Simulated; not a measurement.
**Calculated ¹⁸¹Ta nuclear quadrupole resonance for Ta₂C under strain**

Cell: a structure deposited in the COD, relaxed with PBE at fixed cell and then changed (z stretched by 2 %, ions relaxed).

```
CELL_PARAMETERS angstrom
3.10590 0.00000 0.00000
-1.55295 2.68979 0.00000
0.00000 0.00000 5.04533
ATOMIC_POSITIONS crystal
Ta 0.33333 0.66667 0.25202
Ta 0.66667 0.33333 0.74798
C 0.00000 0.00000 0.00000
```

Sites (sets of like atoms) are named by element and the number of their first atom in this list.

Method: Kohn–Sham DFT, PBE, plane waves and PAW, scalar-relativistic, 420 eV cutoff, Γ-centred 17×17×10 k-points, Fermi–Dirac smearing 0.05 eV.

¹⁸¹Ta: I = 7/2, Q = 3170 mb (year-2017 value). Static lattice, zero field.

Problem. At which frequencies do the ¹⁸¹Ta NQR lines lie?

Solution. For I = 7/2 and η = 0 the lines are |C_Q|/14 times 1, 2 and 3; η shifts the lowest up most.

| site | atoms | V_zz (10²¹ V/m²) | C_Q (MHz) | η | line frequencies (MHz) |
| --- | --- | --- | --- | --- | --- |
| Ta | 1, 2 | -5.74 | -440 | 0.00 | 31.4, 62.8, 94.2 |

An axis of threefold or higher order runs through Ta, so V_zz lies along it and η is zero.

With no gap above 0.1 eV, as in a metal, the gradients converge slowly in k; expect changes of a tenth or more on a denser mesh. Without spin–orbit coupling the gradients at and beside Ta can be off by some per cent, at some sites by more. With these PAW files V_zz is typically within 2 to 3 % of all-electron values, but misses above 10 % occur on Ta.

The run behind this (3 atoms in its input) took 40 s of wall time on one thread of Intel Xeon Platinum 8259CL (Skylake/Cascade Lake), with a peak memory of 0.64 GiB. Command: `dft run input.yaml --threads 1 --pin off --max-ram 3072MiB --backend cpu --events-out ev --progress --plain --runs-dir out`. The host was shared, so the time is rough. The program was a development build.
